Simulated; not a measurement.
# GdMg3 (BiF3-type structure, lowered slightly to R-3m when read at 0.01 Å)

The computed numbers are results of PBE, scalar-relativistic (collinear spin) in a plane-wave PAW code at 420 eV, 8×8×4 k-mesh, Gaussian smearing of 0.05 eV. The datasets are the program's generated set soft_2.

```xyz
8
Lattice="0.0000 3.6812 3.6812 3.6812 0.0000 3.6812 7.3486 7.3486 0.0138" Properties=species:S:1:pos:R:3 pbc="T T T"
Gd    0.0000    0.0000    0.0000
Mg    3.6777    3.6777    3.6846
Mg    1.8399    1.8399    1.8413
Mg    5.5156    5.5156    5.5280
Gd    3.6743    3.6743    0.0069
Mg    7.3520    7.3520    3.6915
Mg    5.5142    5.5142    1.8482
Mg    9.1899    9.1899    5.5349
```

The compound is reported in the structure type of the start.

Magnetic state: antiferromagnetic, site spin moments Gd 7.13, -7.13 μB.

The geometry was relaxed with PBE and stays fixed; the gap of the first row includes a band path, the others are on their meshes. A negative pressure means that the level wants a smaller cell.

```json
{"level": "PBE", "k-mesh": "8×8×4", "gap (eV)": "metal", "P (GPa)": "0.0", "largest spin moment (μB)": "7.13", "f electrons (Löwdin)": "7.14", "rough cost (core-min)": "–"}
```

(1) One more run on this cell gave a gap of zero (metallic), a pressure of -2.9 GPa, a largest spin moment of 7.06 μB. Which level was it?
A. PBEsol (8×8×4)
B. r²SCAN (8×8×4, 500 eV)
C. LDA (8×8×4)

(2) One more run on this cell gave a gap of zero (metallic), a pressure of -0.4 GPa, a largest spin moment of 7.44 μB. Which level was it?
A. r²SCAN (8×8×4, 500 eV)
B. LDA (8×8×4)
C. PBEsol (8×8×4)

Answers:

(1) C.

(2) A.

The levels offered and not asked for:
```tsv
level	k-mesh	gap (eV)	P (GPa)	largest spin moment (μB)	f electrons (Löwdin)	rough cost (core-min)
PBEsol	8×8×4	metal	-1.2	7.12	7.14	–
```

**Reading the ladder.**

To first order a pressure P at this geometry moves the equilibrium volume by ΔV/V ≈ P/B0, with B0 = 38 GPa from PBE's equation of state: r²SCAN −0.35/38.3 = −0.9 %, about 24.6 Å³/atom; PBEsol −1.23/38.3 = −3.2 %, about 24.1 Å³/atom; LDA −2.87/38.3 = −7.5 %, about 23.0 Å³/atom (from 24.87). These are estimates, not relaxations, and those over 6 % overshoot where the cell shrinks, since it stiffens.

The pressures rise from LDA over PBEsol to PBE. The gradient terms favour an uneven density and so weaken the binding; PBEsol's are smaller than PBE's, and LDA has none.

No row holds spin–orbit coupling, which matters for elements this heavy.

Without a U the 4f levels of Gd lie too near the Fermi level, so their share of the states there, and what hangs on it, is overstated. The run wasn't fully tested for a lower electronic state.

Levels after the first row that show no cost went on from its state.

Pressures are a third of the stress tensor's trace; costs are rough, on shared cores (Arm Neoverse V2).
